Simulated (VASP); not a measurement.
## ScAlN2: phonons with PBEsol

Crystal: ScAlN2.

```
Sc Al N
1.0
     1.69908    2.94290    0.00000
     0.00000    0.00000    4.50659
     5.28718   -3.05256    0.00000
Sc Al N
2 2 4
Direct
  0.50000 0.94991 0.82539
  0.50000 0.44991 0.17461
  0.00000 0.97098 0.33968
  0.00000 0.47098 0.66032
  0.50000 0.43256 0.81915
  0.00000 0.40656 0.35742
  0.50000 0.93256 0.18085
  0.00000 0.90656 0.64258
```

The cell was built by a generator and needn't be a form met in nature.

```yaml
Program: VASP 6.6.1
Task: phonons
Functional: PBEsol
Potentials_or_basis: VASP PAW PBE potentials, release 64 (Sc_sv, Al, N)
Cutoff: 600 eV
k_mesh: 6 × 4 × 4
Occupations: gaussian, width 0.03 eV
Spin: no spin polarisation
By_perturbation_theory: no
Further_INCAR_settings: ALGO = Normal; EDIFF = 1e-08; IBRION = 6; POTIM = 0.015; NSW = 1
```

```
Highest phonon frequency at Γ, LO-TO splitting left out : 746 cm⁻¹
```

Phonon frequencies in cm⁻¹ (negative: imaginary):
```tsv
q point	frequencies
(0.000, 0.000, 0.000)	0 0 0 122 240 270 272 299 327 341 362 413 429 441 502 508 531 545 588 589 597 610 742 746
```

It took 9.5 min on 4 MPI ranks on Intel(R) Xeon(R) Platinum 8259CL CPU @ 2.50GHz (Skylake/Cascade Lake), with other jobs on the host, peak memory 0.48 GiB a rank.
